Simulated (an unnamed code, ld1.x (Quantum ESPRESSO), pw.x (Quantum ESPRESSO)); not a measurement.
Equation-of-state test of one TM potential (osmium (Os))

| Item | Value |
| --- | --- |
| Element | osmium (Os) |
| Generator | ld1.x (Quantum ESPRESSO) 7.5 |
| Type | norm-conserving Troullier–Martins (Kleinman–Bylander form) |
| Functional | PBE |
| Relativity | scalar-relativistic |
| Frozen core | [Xe] 4f14 |
| Valence charge | 8 |
| Reference configuration | 5d6 6s1.75 6p0 (charge +0.25) |
| Partial waves | 6p (bound, empty): rc 3.10 bohr; 5d (bound): rc 1.50 bohr; 5f channel at 0.45 Ry: rc 2.05 bohr; 6s (bound): rc 2.45 bohr |
| Local potential | the s channel |
| Core correction | a·sin(br)/r model core inside 1.20 bohr |

Crystal test: fcc Os in pw.x 7.5, no spin, 15³ k-points, Fermi–Dirac smearing 0.01 Ry, cutoffs 85/340 Ry. The reference is all-electron LAPW (unnamed code) with the same functional, mesh and smearing; V0 and B0 come from Birch–Murnaghan fits to the pressures at five volumes. Errors are pseudo minus all-electron; Δ is the rms difference of the E(V) curves that follow from these fits, minima aligned, over ±6 % about the mean V0. Mesh and smearing are coarse, so the numbers serve the comparison and aren't converged zero-temperature values; the lattice is a test structure that the element need not adopt.

| V (Å³/atom) | P all-electron (GPa) | P pseudo (GPa) |
| --- | --- | --- |
| 13.607 | 22.98 | 24.41 |
| 13.965 | 10.88 | 12.29 |
| 14.323 | 0.41 | 1.80 |
| 14.681 | -8.65 | -7.28 |
| 15.039 | -16.48 | -15.13 |

All-electron: a0 = 3.856 Å (V0 = 14.34 Å³/atom), B0 = 387.2 GPa.

Pseudopotential: mean pressure error (GPa): +1.39; a0 (Å): 3.861; a0 error (%): +0.12; B0 error (%): -1.5; Δ (meV/atom): 4.3. The largest radius (3.10 bohr) exceeds half the bond length (2.58 bohr), so the spheres overlap, which is one possible source of error among others.

Problem. At the middle volume, how do free energy and pressure move when the wave cutoff is lowered (ecutrho kept at four times it)?

Solution.

```csv
cutoff (Ry),shift of F (meV/atom),shift of P (GPa)
38,+59.2,-1.38
51,+45.1,-1.17
68,+5.8,-0.40
```

The run at the middle volume (120 k-points, 7 iterations) took about 13 s on one core of a shared host (Neoverse-V2, 96 threads, 742 GiB, load 53).
